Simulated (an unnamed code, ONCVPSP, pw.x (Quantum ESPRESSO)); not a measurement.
What a changed setting does to a pw.x run (sc W)

Potential: optimised norm-conserving Vanderbilt (ONCV), ONCVPSP 4.0.1.1 (patched build), PBE; core [Kr] 4d10 4f14, reference 5s2 5p6 5d4 6s2; waves: 5s+6s: rc 1.75 bohr, ncon 3, nbas 7, qcut 7.1 1/bohr, 2 projectors; 5p: rc 2.10 bohr, ncon 3, nbas 8, qcut 6.9 1/bohr, 3 projectors, debl 1.9 Ha; 5d: rc 1.70 bohr, ncon 4, nbas 7, qcut 6.2 1/bohr, 2 projectors, debl 2.2 Ha; local part: polynomial inside 1.10 bohr (lpopt 4, dvloc0 0 Ha); core correction: polynomial model core, fcfact 0.55.

The reference run (k-mesh 12³, cutoffs 50/200 Ry, Fermi–Dirac 0.01 Ry, mixing_beta 0.4, conv_thr 1e-9, no spin) gives -5.11 GPa at 18.539 Å³/atom, where all-electron LAPW gives -2.09 GPa. This run, with its own iteration cap, changes ecutwfc (ecutrho with it) to 8, a wrong or extreme entry chosen on purpose.

```
&control
  calculation='scf', prefix='x', pseudo_dir='./', outdir='./tmp', tstress=.true., disk_io='none'
/
&system
  ibrav=0, nat=1, ntyp=1, ecutwfc=8, ecutrho=32, nbnd=15,
  occupations='smearing', smearing='fd', degauss=0.01
/
&electrons
  conv_thr=1e-09, mixing_beta=0.4, electron_maxstep=70
/
ATOMIC_SPECIES
W 1.0 W.UPF
CELL_PARAMETERS angstrom
  2.64664343 0.00000000 0.00000000
  0.00000000 2.64664343 0.00000000
  0.00000000 0.00000000 2.64664343
ATOMIC_POSITIONS crystal
W 0.0000 0.0000 0.0000
K_POINTS automatic
12 12 12 0 0 0
```

```bash
pw.x < W.scf.in > W.scf.out
```

How does the run end?

It converges in 8 iterations; the free energy moves by +88.76 eV/atom and the pressure by -1000.80 GPa. The result is not a property of the crystal.

```
Message from routine setup:
     using ibrav=0 with symmetry is DISCOURAGED, use correct ibrav instead
     lattice parameter (alat)  =       5.0014  a.u.
     unit-cell volume          =     125.1074 (a.u.)^3
     number of electrons       =        14.00
     number of Kohn-Sham states=           15
     kinetic-energy cutoff     =       8.0000  Ry
     charge density cutoff     =      32.0000  Ry
     scf convergence threshold =      1.0E-09
     Exchange-correlation= PBE
     number of k points=    84  Fermi-Dirac smearing, width (Ry)=  0.0100
     iteration #  1     ecut=     8.00 Ry     beta= 0.40
     total energy              =    -165.60802095 Ry
     estimated scf accuracy    <       2.55189101 Ry
     iteration #  2     ecut=     8.00 Ry     beta= 0.40
     total energy              =    -165.24158878 Ry
     estimated scf accuracy    <       0.60820507 Ry
     iteration #  3     ecut=     8.00 Ry     beta= 0.40
     total energy              =    -165.29139112 Ry
     estimated scf accuracy    <       0.01702963 Ry
     iteration #  4     ecut=     8.00 Ry     beta= 0.40
     total energy              =    -165.29275170 Ry
     estimated scf accuracy    <       0.00039428 Ry
     iteration #  5     ecut=     8.00 Ry     beta= 0.40
     total energy              =    -165.29277259 Ry
     estimated scf accuracy    <       0.00004010 Ry
     iteration #  6     ecut=     8.00 Ry     beta= 0.40
     total energy              =    -165.29277961 Ry
     estimated scf accuracy    <       0.00000020 Ry
     iteration #  7     ecut=     8.00 Ry     beta= 0.40
     total energy              =    -165.29277837 Ry
     estimated scf accuracy    <       0.00000003 Ry
     iteration #  8     ecut=     8.00 Ry     beta= 0.40
     the Fermi energy is    22.2991 ev
!    total energy              =    -165.29277841 Ry
     estimated scf accuracy    <          1.8E-10 Ry
     smearing contrib. (-TS)   =      -0.00512252 Ry
     The total energy is F=E-TS. E is the sum of the following terms:
     one-electron contribution =     -15.07773578 Ry
     hartree contribution      =      12.52259217 Ry
     xc contribution           =     -51.54227877 Ry
     ewald contribution        =    -111.19023350 Ry
     convergence has been achieved in   8 iterations
          total   stress  (Ry/bohr**3)                   (kbar)     P=   -10059.13
     Message from routine punch:
     Nothing written, as per user request (disk_io='none')
```

The run took about 1.5 s on one core of a shared host (Neoverse-N1, 64 threads, 124 GiB, load 55).

The version of Quantum ESPRESSO was 7.5.
